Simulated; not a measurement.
Single point with PBE, no spin polarisation. Cutoff 420 eV, PAW datasets, 7×7×7 Γ-centred k mesh, fermi-dirac filling (width 0.1 eV).

Computed maps in the lattice plane spanned by a (left to right, 5.77 Å, 17 points from zero) and c (bottom to top, 6.20 Å, 19 points from zero), 118° apart, at height 0.000 along b. The fields are smooth PAW ones with compensation charges, not the true ones near nuclei.

Valence density. Digits on a logarithmic scale: 0 up to 0.03 e/Å³, each further digit a factor of 1.6, 9 from 1.3 e/Å³ up:
```
57999986568999975
57999865467999754
56787644457777544
45665433355655333
34443222334443222
22222111223221112
11111111111111111
00001210000012210
00012210000123210
00123210000122100
00122100000121000
11111111111111111
22111223221112222
32223444332223444
43335565533345665
54457777544467876
54579997645689997
55799998656899997
56899997557999986
```

**Question.** The cell is Na2Se. Which atoms lie within 0.2 Å of this plane, and where (fractions of a and c)?

**Answer.** Se at (0.25, 0.00), Se at (0.75, 0.00). The whole cell:
```
Se Na
1.0
     0.00000    0.00000    5.77315
     3.87717   -3.87717    2.88658
     3.87717    3.87717   -2.88658
Se Na
2 4
Cartesian
  0.0000 0.0000 1.4433
  0.0000 0.0000 4.3299
  5.1024 1.2252 2.8866
  2.6520 1.2252 0.0000
  2.6520 -1.2252 2.8866
  5.1024 -1.2252 5.7732
```

Origin: a known structure type with other elements, at an estimated volume, so it need not be a known compound.

Run time: the run behind this (6 atoms in its input) needed 58 s on one thread (processor not recorded). The program was a development build.
